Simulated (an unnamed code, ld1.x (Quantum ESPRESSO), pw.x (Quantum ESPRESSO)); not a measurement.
## magnesium: does the PAW potential hold in the solid?

```
Element                 : Mg
Generator               : ld1.x (Quantum ESPRESSO) 7.5
Type                    : PAW
Functional              : PBE
Relativity              : scalar-relativistic
Frozen core             : [He] 2s2
Valence charge          : 8
Reference configuration : 2p6 3s2 3p0
Partial waves           : 3s (bound): rcut 2.40, rcutus 2.65 bohr; 3s channel at 0.1 Ry: rcut 2.40, rcutus 2.65 bohr; 2p (bound): rcut 1.05, rcutus 1.20 bohr; 3p (bound, empty): rcut 1.05, rcutus 1.20 bohr; 3d channel at 0.4 Ry: rcut 1.65, rcutus 2.30 bohr; 3d channel at 2.35 Ry: rcut 1.65, rcutus 2.30 bohr
Local potential         : all-electron potential smoothed inside 2.00 bohr (lloc = -1)
Core correction         : Bessel-smoothed model core, default radius (core density twice the valence density)
Augmentation charge     : BG, radius 0.95 bohr
```

Crystal test: fcc Mg in pw.x 7.5, no spin, 13³ k-points, Fermi–Dirac smearing 0.01 Ry, cutoffs 120/900 Ry. The lattice is a test structure that the element need not adopt, and mesh and smearing are coarse.

pw.x input:

```
&control
  calculation='scf', prefix='x', pseudo_dir='./', outdir='./tmp', tstress=.true., disk_io='low'
/
&system
  ibrav=0, nat=1, ntyp=1, ecutwfc=120, ecutrho=900, nbnd=11,
  occupations='smearing', smearing='fd', degauss=0.01
/
&electrons
  conv_thr=1e-09, mixing_beta=0.4, electron_maxstep=70
/
ATOMIC_SPECIES
Mg 1.0 Mg.UPF
CELL_PARAMETERS angstrom
  0.00000000 2.26363734 2.26363734
  2.26363734 0.00000000 2.26363734
  2.26363734 2.26363734 0.00000000
ATOMIC_POSITIONS crystal
Mg 0.0000 0.0000 0.0000
K_POINTS automatic
13 13 13 0 0 0
```

```bash
pw.x < Mg.scf.in > Mg.scf.out
```

Problem. How does the run end?

Solution. Failed (c_bands: too many bands are not converged). Atomic configuration tests: test run stopped at test 1 of 7 (negative rho). The log shows:

```
Message from routine setup:
     using ibrav=0 with symmetry is DISCOURAGED, use correct ibrav instead
     lattice parameter (alat)  =       6.0495  a.u.
     unit-cell volume          =     156.5479 (a.u.)^3
     number of electrons       =         8.00
     number of Kohn-Sham states=           11
     kinetic-energy cutoff     =     120.0000  Ry
     charge density cutoff     =     900.0000  Ry
     scf convergence threshold =      1.0E-09
     Exchange-correlation= SLA  PW   PBX  PBC
     number of k points=    84  Fermi-Dirac smearing, width (Ry)=  0.0100
     iteration #  1     ecut=   120.00 Ry     beta= 0.40
     negative rho (up, down):  4.328E+02 0.000E+00
     total energy              =   -9821.37339806 Ry
     estimated scf accuracy    <    9603.43949492 Ry
     iteration #  2     ecut=   120.00 Ry     beta= 0.40
     c_bands:  5 eigenvalues not converged
     c_bands:  4 eigenvalues not converged
     c_bands:  2 eigenvalues not converged
     c_bands:  5 eigenvalues not converged
     [... 78 repeated lines left out ...]
     negative rho (up, down):  1.036E+03 0.000E+00
     total energy              =  -17462.02025876 Ry
     estimated scf accuracy    <    5413.30339650 Ry
     iteration #  3     ecut=   120.00 Ry     beta= 0.40
     [... 82 repeated lines left out ...]
     negative rho (up, down):  9.841E+02 0.000E+00
     total energy              =  -20473.54072041 Ry
     estimated scf accuracy    <    1549.67735106 Ry
     iteration #  4     ecut=   120.00 Ry     beta= 0.40
     [... 26 repeated lines left out ...]
     negative rho (up, down):  1.087E+03 0.000E+00
     total energy              =  -19658.35796411 Ry
     estimated scf accuracy    <       0.00007027 Ry
     iteration #  5     ecut=   120.00 Ry     beta= 0.40
     Error in routine c_bands (1):
     too many bands are not converged
```
